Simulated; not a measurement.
# A trial form of Nb2SiN2

Theory: DFT PBE, scalar-relativistic, plane waves, PAW. Cutoff 420 eV, Gaussian smearing, Γ-centred meshes. Cell and atoms relax first on a coarse mesh and then on a finer one. In between, the cell is made exact in the group found at 0.06 Å. In metals the finer mesh still leaves noise of several meV/atom or more. The steps can't lower the symmetry of their start. No spin polarisation.

A trial structure of Nb2SiN2 was built thus: random cell by space group and Wyckoff sites (P4/mmm, No. 123). Lengths were set from tabulated atomic sizes, so they are only a guess.

```
Nb Si N
1.0
     4.23701    0.00000    0.00000
     0.00000    4.23701    0.00000
     0.00000    0.00000    4.31831
Nb Si N
2 1 2
Direct
  0.00000 0.50000 0.00000
  0.50000 0.00000 0.00000
  0.00000 0.00000 0.50000
  0.50000 0.50000 0.29028
  0.50000 0.50000 0.70972
```

The zero of energy is the elements' standard structures at the same level (N₂ as a molecule); no fitted shifts are applied.

Question: Where does the relaxation end?

Answer: The symmetry stays P4/mmm (No. 123). The volume per atom shrinks by 21.6 %, from 15.5 to 12.1 Å³. The shortest distance goes from 1.81 Å (N–N) to 1.35 Å (N–N). The ratio c/a of the conventional cell changes by a factor of 0.83. The energy falls by about 0.66 eV/atom (the start's value is from the coarse mesh). Conventional cell: a = 4.151 Å, c = 3.526 Å. Nb is surrounded by 4 N at 2.34 Å, 4 Si at 2.72 Å and 4 Nb at 2.93 Å; Si is surrounded by 8 Nb at 2.72 Å and 8 N at 3.01 Å; N is surrounded by 1 N at 1.35 Å, 1 N at 2.17 Å, 4 Nb at 2.34 Å and 4 Si at 3.01 Å.

```
Nb Si N
1.0
     4.15064    0.00000    0.00000
     0.00000    4.15064    0.00000
     0.00000    0.00000    3.52610
Nb Si N
2 1 2
Direct
  0.00000 0.50000 0.00000
  0.50000 0.00000 0.00000
  0.00000 0.00000 0.50000
  0.50000 0.50000 0.30813
  0.50000 0.50000 0.69187
```

Question: Give its energy and gap.

Answer: The energy over the elements is −0.11 eV/atom and the gap on the 10×10×10 mesh of the 5-atom cell is 0 eV (a metal).

The last run used Gaussian smearing of 0.10 eV. A structure relaxed within its symmetry needn't be a true minimum. In all, the 4 runs took 100 s on 1 thread of Arm Neoverse V2, with other jobs on the host. Another cell of Nb2SiN2 relaxed alike, in P-3m1, lies 0.39 eV/atom lower, so this cell isn't the stable form at this level.
